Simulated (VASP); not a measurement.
Write the native input for VASP 6.6.1 that does the following.

```
Task                   : single point
Functional             : PBE
Potentials or basis    : VASP PAW PBE potentials, release 64 (Tl_d, H)
Cutoff                 : 520 eV
k mesh                 : 6 × 6 × 6
Occupations            : gaussian, width 0.05 eV
Spin                   : no spin polarisation
Dipole correction      : no
Further INCAR settings : ALGO = Normal; EDIFF = 1e-06; NBANDS = 14
```

The structure of TlH lies in POSCAR:

```
TlH
1.0
    0.0000000000      3.0415052427      3.0415052427
    3.0415052427      0.0000000000      3.0415052427
    3.0415052427      3.0415052427      0.0000000000
Tl H
1 1
Direct
    0.0000000000      0.0000000000      0.0000000000
    0.2500000000      0.2500000000      0.2500000000
```

The cell comes from a database or a generator and needn't be the stable form of this composition.

One way to write it, as run:

INCAR

```
SYSTEM = TlH
PREC = Accurate ; ENCUT = 520
EDIFF = 1E-6 ; ISMEAR = 0
SIGMA = 0.05 ; LREAL = .FALSE.
LASPH = .TRUE. ; NELM = 60
ALGO = Normal ; ISIF = 2
LWAVE = .FALSE. ; LCHARG = .FALSE.
GGA = PE ; NBANDS = 14
```

KPOINTS

```
Automatic mesh
0
G
  6 6 6
  0 0 0
```

Potentials or basis: VASP PAW PBE potentials, release 64 (Tl_d, H).

Command:

```console
$ cat potpaw_PBE.64/Tl_d/POTCAR potpaw_PBE.64/H/POTCAR > POTCAR
$ mpirun -np 1 vasp_std > vasp.out
```

It gave:

```json
{"Pressure": "-2.3 GPa", "Band gap on the k mesh": "none (metal or under the smearing width)"}
```

It took 8.1 s on 1 thread of Intel(R) Xeon(R) Platinum 8375C CPU @ 2.90GHz (Ice Lake) (shared host), peak memory 0.17 GiB.
